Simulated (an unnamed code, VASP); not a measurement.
Co in VASP and in the unnamed code

File INCAR:

```
SYSTEM = Co
  PREC = Accurate
  ENCUT = 520
  EDIFF = 1E-7
  ISMEAR = -1
  SIGMA = 0.1
  LREAL = .False.
  LASPH = .True.
  NELM = 60
  ALGO = Normal
  ISIF = 2
  LWAVE = .False.
  LCHARG = .False.
  GGA = PE
  NBANDS = 16
```

KPOINTS

```
Automatic mesh
0
Gamma
  12 12 12
  0 0 0
```

POSCAR

```
Co
1.0
    0.0000000000      2.4950353837      2.4950353837
    2.4950353837      0.0000000000      2.4950353837
    2.4950353837      2.4950353837      0.0000000000
Co
2
Direct
    0.1250000000      0.1250000000      0.1250000000
    0.8750000000      0.8750000000      0.8750000000
```

Input for the unnamed code:

```yaml
crystal:
  lattice:
    - [0.0, 2.4950353837, 2.4950353837]
    - [2.4950353837, 0.0, 2.4950353837]
    - [2.4950353837, 2.4950353837, 0.0]
  atoms:
    - { symbol: Co, position: [0.125, 0.125, 0.125] }
    - { symbol: Co, position: [0.875, 0.875, 0.875] }
hamiltonian:
  xc: pbe
  pseudopotentials:
    kind: paw
    paw:
      Co: "pseudopotentials/Co.paw"
basis:
  ecutwfc: 420
  fft_grid_basis: typed
kpoints:
  mp_grid: { grid: [12, 12, 12], shift: [0, 0, 0] }
magnetization:
  spin_polarized: false
scf:
  occupations: { method: fermi_dirac, width: 0.1 }
  lower_state_search: "off"
output:
  stress: true
```

Alike in both runs: task single point; functional PBE; k mesh 12 × 12 × 12; occupations fermi-dirac, width 0.1 eV; no spin polarisation.

```csv
,VASP,unnamed code
version,VASP 6.6.1,unnamed code
potentials or method,"VASP PAW PBE potentials, release 64 (Co)","plane waves (420 eV) with PAW, scalar-relativistic"
plane-wave cutoff (eV),520,420
valence electrons in the cell,18,34
```

```tsv
	VASP	unnamed code	unnamed code less VASP
pressure (GPa)	-5.4	-4.7	+0.67
```

The functional is the same, so the differences come from potentials, cutoffs and numerics. The two sets of potentials don't hold the same shells in valence.

Caveats: the run has no spin polarisation. Spin polarisation is off, so any magnetic state and its effect on volume and gap are missing.

Cost of the runs:

- unnamed code: 3.6 s of wall time on 1 thread of an Intel Xeon Platinum 8259CL (Skylake/Cascade Lake), started by `dft run input.yaml --threads 1 --pin off --max-ram 3584MiB --backend cpu --events-out ev --progress --plain --runs-dir out`.

Each time is that of a single run on a shared host, so it is rough. A time includes anything else that the run computed. The unnamed code was a development build.
